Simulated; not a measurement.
This Zr2PbO structure is the end of a relaxation. The cell was found from a structure generator's guess, not taken from experiment.

Method: DFT PBE, scalar-relativistic, plane waves, PAW. Cutoff 420 eV, Γ-centred mesh, Gaussian smearing, no spin polarisation.

```cif
data_structure
_symmetry_space_group_name_H-M 'P 1'
_symmetry_Int_Tables_number 1
_cell_length_a 3.2923
_cell_length_b 3.2923
_cell_length_c 10.1453
_cell_angle_alpha 90.000
_cell_angle_beta 90.000
_cell_angle_gamma 120.000
_cell_volume 95.24
loop_
_atom_site_label
_atom_site_type_symbol
_atom_site_fract_x
_atom_site_fract_y
_atom_site_fract_z
_atom_site_occupancy
Zr1 Zr 0.00000 0.00000 0.30903 1
Zr2 Zr 0.00000 0.00000 0.69097 1
Pb1 Pb 0.00000 0.00000 0.00000 1
O1 O 0.00000 0.00000 0.50000 1
```

Formation energies are uncorrected and refer to the elements' standard structures at the same level (O₂ as a molecule).

(1) What space group does it have?

(2) How far does it lie from the elements in energy?

(3) Is it a metal?

Answers

(1) P6/mmm (No. 191). Conventional cell: a = 3.292 Å, c = 10.145 Å. Zr is surrounded by 1 O at 1.94 Å, 1 Pb at 3.14 Å and 6 Zr at 3.29 Å; around Pb lie 2 Zr at 3.14 Å and 6 Pb at 3.29 Å; O has 2 Zr at 1.94 Å.

(2) −0.73 eV/atom.

(3) Yes, bands cross the Fermi level on the 18×18×6 mesh.

The last run used an 18×18×6 mesh (in the run's order of axes) for its 4-atom cell and Gaussian smearing of 0.10 eV. Spin–orbit coupling, which can matter for Pb, is left out. A structure relaxed within its symmetry needn't be a true minimum. Another cell of Zr2PbO relaxed alike, in P4/nmm, lies 0.53 eV/atom lower, so this cell isn't the stable form at this level.

Wall-clock times, where recorded: PBE single point (2 runs, 4 atoms), 9.5 to 23 s each; PBE cell relaxation (3 runs, 4 to 8 atoms), 2.4 to 13 min each. They ran on one thread of AMD EPYC (Zen 3). Launch command: `dft run input.yaml --threads 1 --pin off --max-ram 2560MiB --backend cpu --events-out ev --progress --plain --runs-dir out`. The times give a sense of scale, and aren't a controlled comparison. The hosts were shared, so the times are rough. The program was a development build.
